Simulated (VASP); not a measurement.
# Te2Pt in VASP: further runs

The runs below take Te2Pt through single point, with PBE+D3(BJ).

Everything below comes from runs of VASP 6.6.1. Logs are shortened: lines on timing, memory, paths and dates and some standing lists are left out, and cuts for length are marked.

## (1) The structure

The cell holds a slab with vacuum, 3 atoms: a = 3.973 Å, b = 3.973 Å, c = 32.000 Å, α = 90.00°, β = 90.00°, γ = 120.00°.

The cell was built by a generator and needn't be a form met in nature.

## (2) Single point, PBE+D3(BJ)

File INCAR:

```
SYSTEM = Te2Pt
PREC = Accurate
ENCUT = 520
EDIFF = 1E-6
ISMEAR = 0
SIGMA = 0.02
LREAL = .FALSE.
LASPH = .TRUE.
NELM = 80
ALGO = Fast
ISIF = 2
LWAVE = .FALSE.
LCHARG = .TRUE.
LDIPOL = .TRUE.
IDIPOL = 3
DIPOL = 0.5 0.5 0.500
GGA = PE
IVDW = 12
LELF = .TRUE.
LVHAR = .TRUE.
LVACPOTAV = .TRUE.
NBANDS = 18
```

File KPOINTS:

```
regular mesh
0
G
  9 9 1
  0 0 0
```

File POSCAR:

```
Te2Pt
1.0
    3.9733046888      0.0000000000      0.0000000000
   -1.9866523444      3.4409827975      0.0000000000
    0.0000000000      0.0000000000     32.0000000000
Pt Te
1 2
Direct
    0.0000000000      0.0000000000      0.5000000000
    0.3333333333      0.6666666667      0.5440119380
    0.6666666667      0.3333333333      0.4559880620
```

Potentials or basis: VASP PAW PBE potentials, release 64 (Pt, Te).

Started as:

```console
cat potpaw_PBE.64/Pt/POTCAR potpaw_PBE.64/Te/POTCAR > POTCAR
mpirun -np 1 vasp_std > vasp.out
```

OUTCAR:

```text
SYSTEM = Te2Pt
   PREC = Accurate
   ENCUT = 520
   EDIFF = 1E-6
   ISMEAR = 0
   LREAL = .FALSE.
   LASPH = .TRUE.
   NELM = 80
   ISIF = 2
   GGA = PE
   IVDW = 12
 IVDW          = 12

 ion  position               nearest neighbor table
   1  0.000  0.000  0.500-   2 2.69   3 2.69   3 2.69   2 2.69   3 2.69   2 2.69
   2  0.333  0.667  0.544-   1 2.69   1 2.69   1 2.69   3 3.63   3 3.63   3 3.63
   3  0.667  0.333  0.456-   1 2.69   1 2.69   1 2.69   2 3.63   2 3.63   2 3.63

  LATTYP: Found a hexagonal cell.
 ALAT       =     3.9733046888
 C/A-ratio  =     8.0537493362

  Lattice vectors:

 A1 = (   3.9733046888,   0.0000000000,   0.0000000000)
 A2 = (  -1.9866523444,   3.4409827975,   0.0000000000)
 A3 = (   0.0000000000,   0.0000000000,  32.0000000000)

Analysis of symmetry for initial positions (statically):
=====================================================================
 Subroutine PRICEL returns:
 Original cell was already a primitive cell.

 Routine SETGRP: Setting up the symmetry group for a
 hexagonal supercell.

 Subroutine GETGRP returns: Found 12 space group operations
 (whereof 12 operations were pure point group operations)
 out of a pool of 24 trial point group operations.

The static configuration has the point symmetry D_3d.

Analysis of symmetry for dynamics (positions and initial velocities):
=====================================================================
 Subroutine PRICEL returns:
 Original cell was already a primitive cell.

 Routine SETGRP: Setting up the symmetry group for a
 hexagonal supercell.

 Subroutine GETGRP returns: Found 12 space group operations
 (whereof 12 operations were pure point group operations)
 out of a pool of 24 trial point group operations.

The dynamic configuration has the point symmetry D_3d.

 Subroutine INISYM returns: Found 12 space group operations
 (whereof 12 operations are pure point group operations),
 and found     1 'primitive' translations

----------------------------------------------------------------------------------------

                                     Primitive cell

  volume of cell :     437.5063

  direct lattice vectors                    reciprocal lattice vectors
     3.973304689  0.000000000  0.000000000     0.251679667  0.145307323  0.000000000
    -1.986652344  3.440982797  0.000000000     0.000000000  0.290614647  0.000000000
     0.000000000  0.000000000 32.000000000     0.000000000  0.000000000  0.031250000

  length of vectors
     3.973304689  3.973304689 32.000000000     0.290614647  0.290614647  0.031250000

  position of ions in fractional coordinates (direct lattice)
     0.000000000  0.000000000  0.500000000
     0.333333333  0.666666667  0.544011938
     0.666666667  0.333333333  0.455988062

  ion indices of the primitive-cell ions
   primitive index   ion index
                 1           1
                 2           2
                 3           3

----------------------------------------------------------------------------------------

 KPOINTS: regular mesh

Automatic generation of k-mesh.
 Grid dimensions read from file:
 generate k-points for:    9    9    1

 Generating k-lattice:

  Cartesian coordinates                     Fractional coordinates (reciprocal lattice)
     0.027964407  0.016145258  0.000000000     0.111111111  0.000000000  0.000000000
     0.000000000  0.032290516  0.000000000     0.000000000  0.111111111  0.000000000
     0.000000000  0.000000000  0.031250000     0.000000000  0.000000000  1.000000000

  Length of vectors
     0.032290516  0.032290516  0.031250000

  Shift w.r.t. Gamma in fractional coordinates (k-lattice)
     0.000000000  0.000000000  0.000000000

 Subroutine IBZKPT returns following result:
 ===========================================

 Found     12 irreducible k-points:

 Following reciprocal coordinates:
            Coordinates               Weight
  0.000000  0.000000  0.000000      1.000000
  0.111111 -0.000000  0.000000      6.000000
  0.222222  0.000000  0.000000      6.000000
  0.333333  0.000000  0.000000      6.000000
  0.444444  0.000000  0.000000      6.000000
  0.111111  0.111111  0.000000      6.000000
  0.222222  0.111111  0.000000     12.000000
  0.333333  0.111111  0.000000     12.000000
  0.444444  0.111111  0.000000      6.000000
  0.222222  0.222222  0.000000      6.000000
  0.333333  0.222222  0.000000     12.000000
  0.333333  0.333333  0.000000      2.000000
   k-points           NKPTS =     12   k-points in BZ     NKDIM =     12   number of bands    NBANDS=     18
   number of dos      NEDOS =    301   number of ions     NIONS =      3
   total plane-waves  NPLWV = 216000
   dimension x,y,z NGX =    30 NGY =   30 NGZ =  240
   dimension x,y,z NGXF=    60 NGYF=   60 NGZF=  480
   ions per type =               1   2
   NGX,Y,Z   is equivalent  to a cutoff of  12.55, 12.55, 12.47 a.u.
   NGXF,Y,Z  is equivalent  to a cutoff of  25.10, 25.10, 24.94 a.u.
 SYSTEM =  Te2Pt
   PREC   = accura    normal or accurate (medium, high low for compatibility)
   ISTART =      0    job   : 0-new  1-cont  2-samecut
   ICHARG =      2    charge: 1-file 2-atom 10-const
   ISPIN  =      1    spin polarized calculation?
   LNONCOLLINEAR =      F non collinear calculations
   LSORBIT =      F    spin-orbit coupling
   LASPH  =      T    aspherical Exc in radial PAW
   ENCUT  =  520.0 eV  38.22 Ry    6.18 a.u.   7.39  7.39 59.50*2*pi/ulx,y,z
   NELM   =     80;   NELMIN=  2; NELMDL= -5     # of ELM steps
   EDIFF  = 0.1E-05   stopping-criterion for ELM
   LREAL  =      F    real-space projection
   EDIFFG = 0.1E-04   stopping-criterion for IOM
   NSW    =      0    number of steps for IOM
   IBRION =     -1    ionic relax: 0-MD 1-quasi-New 2-CG
   NFREE  =      0    steps in history (QN), initial steepest desc. (CG)
   ISIF   =      2    stress and relaxation
   ISYM   =      2    0-nonsym 1-usesym 2-fastsym
   POTIM  = 0.5000    time-step for ionic-motion
   TEBEG  =    0.0;   TEEND  =   0.0 temperature during run
   PSTRESS=    0.0 pullay stress
   NELECT =      22.0000    total number of electrons
   NUPDOWN=      -1.0000    fix difference up-down
   EMIN   =  10.00;   EMAX   =-10.00  energy-range for DOS
   EFERMI =   0.00;   METHOD = LEGACY
   ISMEAR =     0;   SIGMA  =   0.02  broadening in eV -4-tet -1-fermi 0-gaus
   EFERMI_NEDOS =   21; number of points for ismear=-14 and -15
   IALGO  =     68    algorithm
   IMIX   =      4    mixing-type and parameters
     AMIX     =   0.40;   BMIX     =  1.00
     AMIX_MAG =   1.60;   BMIX_MAG =  1.00
  volume/ion in A,a.u.               =     145.84       984.15
  Fermi-wavevector in a.u.,A,eV,Ry     =   0.604256  1.141878  4.967831  0.365125
  Thomas-Fermi vector in A             =   1.657541
   LORBIT       =      0    0 simple, 1 ext, 2 COOP (PROOUT), +10 PAW based schemes
   GGA     = PE    functional components
   LHFCALC =     F    Hartree Fock is set to
   AEXX    =    0.0000 exact exchange contribution
   IVDW    =    12    specifies the selected vdW correction
   LEPSILON=     F    determine dielectric tensor
   LRPA    =     F    only Hartree local field effects (RPA)
 non-spin polarized calculation
 RMM-DIIS sequential band-by-band and
 Gauss-broadening in eV      SIGMA  =   0.02
  energy-cutoff  :      520.00
  volume of cell :      437.51
 maximum number of plane-waves:     11885
 NGX is ok and might be reduce to    30
   NGX = 15   NGY = 15   NGZ =119

 dipolmoment           0.000000      0.000000      0.000000 electrons x Angstroem

 number of electron      22.0000002 magnetization

 dipolmoment           0.000000      0.000000     -0.000000 electrons x Angstroem

 Free energy of the ion-electron system (eV)
  ---------------------------------------------------
  ext. energy  EPLUGINS =         0.00000000
  ---------------------------------------------------
  free energy    TOTEN  =       -13.47685234 eV

  energy without entropy =      -13.47685234  energy(sigma->0) =      -13.47685234

 E-fermi :  -2.3710     XC(G=0):  -2.2484

 val. band max:       -2.4957249202   @ k =   0.0000   0.0000   0.0000
 cond. band min:      -1.8245681762   @ k =   0.2222   0.2222   0.0000
 fundamental gap:      0.6711567441
 Fermi energy:        -2.3710036061

 k-point     1 :       0.0000    0.0000    0.0000
  band No.  band energies     occupation
      1     -15.4576      2.00000
      2     -13.5028      2.00000
      3      -7.7336      2.00000
      4      -7.6423      2.00000
      5      -7.6423      2.00000
      6      -5.9267      2.00000
[... 10 lines left out ...]
     17       2.1675      0.00000
     18       2.5614      0.00000

 k-point     2 :       0.1111   -0.0000    0.0000
  band No.  band energies     occupation
      1     -15.3221      2.00000
      2     -13.4935      2.00000
      3      -7.6855      2.00000
      4      -7.6123      2.00000
      5      -7.5786      2.00000
      6      -6.0476      2.00000
[... 10 lines left out ...]
     17       2.4016      0.00000
     18       2.6883      0.00000

 k-point     3 :       0.2222    0.0000    0.0000
  band No.  band energies     occupation
      1     -14.9390      2.00000
      2     -13.4772      2.00000
      3      -7.7362      2.00000
      4      -7.4288      2.00000
      5      -7.3068      2.00000
      6      -6.5423      2.00000
[... 10 lines left out ...]
     17       2.8227      0.00000
     18       3.0646      0.00000

 k-point     4 :       0.3333    0.0000    0.0000
  band No.  band energies     occupation
      1     -14.3941      2.00000
      2     -13.4835      2.00000
      3      -8.0155      2.00000
      4      -7.3123      2.00000
      5      -7.2741      2.00000
      6      -6.6768      2.00000
[... 123 lines left out ...]
      4      -7.5690      2.00000
      5      -7.0917      2.00000
      6      -6.5125      2.00000
[... 10 lines left out ...]
     17       4.0754      0.00000
     18       4.0882      0.00000

 k-point    11 :       0.3333    0.2222    0.0000
  band No.  band energies     occupation
      1     -13.7082      2.00000
      2     -13.5239      2.00000
      3      -8.3440      2.00000
      4      -7.5325      2.00000
      5      -7.1408      2.00000
      6      -6.3556      2.00000
[... 10 lines left out ...]
     17       4.4556      0.00000
     18       4.7492      0.00000

 k-point    12 :       0.3333    0.3333    0.0000
  band No.  band energies     occupation
      1     -13.5449      2.00000
      2     -13.5449      2.00000
      3      -8.1897      2.00000
      4      -7.5781      2.00000
      5      -7.5781      2.00000
      6      -6.2642      2.00000
[... 10 lines left out ...]
     17       4.6193      0.00000
     18       4.9969      0.00000

------------------------ aborting loop because EDIFF is reached ----------------------------------------

 Edisp (eV)   -1.03675

 E8    (eV) :    -0.5064

  FORCE on cell =-STRESS in cart. coord.  units (eV):
  Direction    XX          YY          ZZ          XY          YZ          ZX
  --------------------------------------------------------------------------------------
  -------------------------------------------------------------------------------------
  Total      -0.10050    -0.10050    -0.07758    -0.00000     0.00000    -0.00000
  in kB      -0.36805    -0.36805    -0.28411    -0.00000     0.00000    -0.00000
  external pressure =       -0.34 kB  Pullay stress =        0.00 kB

 VOLUME and BASIS-vectors are now :
 -----------------------------------------------------------------------------
  energy-cutoff  :      520.00
  volume of cell :      437.51
      direct lattice vectors                 reciprocal lattice vectors
     3.973304689  0.000000000  0.000000000     0.251679667  0.145307323  0.000000000
    -1.986652344  3.440982797  0.000000000     0.000000000  0.290614647  0.000000000
     0.000000000  0.000000000 32.000000000     0.000000000  0.000000000  0.031250000

 POSITION                                       TOTAL-FORCE (eV/Angst)
 -----------------------------------------------------------------------------------
      0.00000      0.00000     16.00000        -0.000000      0.000000      0.000000
     -0.00000      2.29399     17.40838         0.000000      0.000000     -0.021396
      1.98665      1.14699     14.59162         0.000000      0.000000      0.021396
 -----------------------------------------------------------------------------------
    total drift:                                0.000000     -0.000000     -0.000000

  FREE ENERGIE OF THE ION-ELECTRON SYSTEM (eV)
  ---------------------------------------------------
  free  energy   TOTEN  =       -14.5136065015 eV

  energy  without entropy=      -14.5136065015  energy(sigma->0) =      -14.51360650

 vacuum level on the upper side and lower side of the slab         2.173         2.173
```

Wall time 2.6 min (1 thread of Intel Xeon Platinum 8488C (Sapphire Rapids), shared host); peak memory 0.52 GiB.

What came out:

| Item | Value |
| --- | --- |
| Free energy | -14.5136 eV |
| Largest force | 0.021 eV/Å |
| Band gap on the k mesh | 0.67 eV, indirect (least direct gap 1.15 eV) |
| Dispersion energy per atom | -0.346 eV |
| Ionisation potential of the upper face | 4.67 eV |

Forces on the atoms (eV/Å):
```
Pt   0.000  0.000  0.000
Te   0.000  0.000 -0.021
Te   0.000  0.000  0.021
```

Levels at points of the mesh, in eV from the valence-band top:
```tsv
k point	band 9	band 10	band 11	band 12	band 13	band 14
(0.00, 0.00, 0.00)	-0.81	0.00	0.00	2.35	2.35	3.75
```

Caveat: spin-orbit coupling is left out, which moves the levels of the heavy elements.

## (3) Single point, PBE+D3(BJ)

File INCAR:

```
SYSTEM = Te2Pt
ALGO = Normal ; DIPOL = 0.5 0.5 0.500
EDIFF = 1E-7 ; ENCUT = 520
GGA = PE ; IDIPOL = 3
ISIF = 2 ; ISMEAR = 0
IVDW = 12 ; LASPH = .True.
LCHARG = .False. ; LDIPOL = .True.
LREAL = .False. ; LWAVE = .False.
NBANDS = 18 ; NELM = 80
PREC = Accurate ; SIGMA = 0.02
```

File KPOINTS:

```
k-points
0
Gamma
  9 9 1
  0 0 0
```

POSCAR is that of step 2.

Potentials or basis: VASP PAW PBE potentials, release 64 (Pt, Te).

Started as:

```console
cat potpaw_PBE.64/Pt/POTCAR potpaw_PBE.64/Te/POTCAR > POTCAR
mpirun -np 1 vasp_std > vasp.out
```

It took 3 min on 1 thread of Intel Xeon Platinum 8488C (Sapphire Rapids), shared host; peak memory 0.52 GiB.

It converged, with:

```
Free energy                : -14.5136 eV
Largest force              : 0.021 eV/Å
Band gap on the k mesh     : 0.67 eV, indirect (least direct gap 1.15 eV)
Dispersion energy per atom : -0.346 eV
```

Forces in eV/Å, atoms in the order of the input:
```
Pt   0.000  0.000  0.000
Te   0.000  0.000 -0.021
Te   0.000  0.000  0.021
```

Levels at points of the mesh, in eV from the valence-band top:
| k point | band 8 | band 9 | band 10 | band 11 | band 12 | band 13 | band 14 | band 15 |
| --- | --- | --- | --- | --- | --- | --- | --- | --- |
| (0.00, 0.00, 0.00) | -2.04 | -0.81 | 0.00 | 0.00 | 2.35 | 2.35 | 3.75 | 4.02 |

Caveat: spin-orbit coupling is left out, which moves the levels of the heavy elements.

## (4) Single point, PBE+D3(BJ)

This run uses another cell than the first one, of 129.09 Å³/atom, 0.885 times its volume.

File INCAR:

```
PREC     = Accurate       # precision mode
ENCUT    = 520            # plane-wave cutoff, eV
EDIFF    = 1E-6           # SCF threshold, eV
ISMEAR   = 0              # smearing method
SIGMA    = 0.1            # smearing width, eV
LREAL    = False          # projectors in reciprocal space
LASPH    = True           # aspherical terms in the spheres
NELM     = 60             # most SCF steps
ALGO     = Normal         # electronic algorithm
ISIF     = 2              # what is computed and relaxed
LWAVE    = False          # write WAVECAR
LCHARG   = True           # write CHGCAR
LDIPOL   = True         
IDIPOL   = 3            
DIPOL    = 0.5 0.5 0.500
GGA      = PE             # functional
IVDW     = 12             # dispersion correction
LELF     = True           # ELF
LVHAR    = True         
LVACPOTAV= True         
NBANDS   = 18             # bands
```

File KPOINTS:

```
regular mesh
0
Gamma
  6 6 1
```

File POSCAR:

```
Te2Pt
1.0
    3.7382265600      0.0000000000      0.0000000000
   -1.8691132800      3.2373991661      0.0000000000
    0.0000000000      0.0000000000     32.0000000000
Pt Te
1 2
Direct
    0.0000000000      0.0000000000      0.5000000000
    0.3333333333      0.6666666667      0.5495409094
    0.6666666667      0.3333333333      0.4504590906
```

Started as:

```console
cat potpaw_PBE.64/Pt/POTCAR potpaw_PBE.64/Te/POTCAR > POTCAR
mpirun -np 1 vasp_std > vasp.out
```

It took 1.7 min on 1 thread of Intel Xeon Platinum 8488C (Sapphire Rapids), shared host; peak memory 0.46 GiB.

The run converged. Its results:

| Item | Value |
| --- | --- |
| Free energy | -14.2260 eV |
| Largest force | 0.329 eV/Å |
| Band gap on the k mesh | none (metal or under the smearing width) |
| Dispersion energy per atom | -0.379 eV |
| Work function of the upper face | 4.01 eV |
| Work function of the lower face | 4.01 eV |

Forces in eV/Å, atoms in the order of the input:
```
Pt   0.000  0.000  0.000
Te   0.000  0.000 -0.329
Te   0.000  0.000  0.329
```

Levels at points of the mesh, in eV from the Fermi level:
```
           k point  band 8  band 9  band 10  band 11  band 12  band 13  band 14  band 15
(0.00, 0.00, 0.00)   -3.12   -2.09     0.07     0.07     2.14     2.14     3.11     3.58
(0.50, 0.00, 0.00)   -3.31   -2.95    -2.72    -1.99     0.84     1.48     2.65     4.26
```
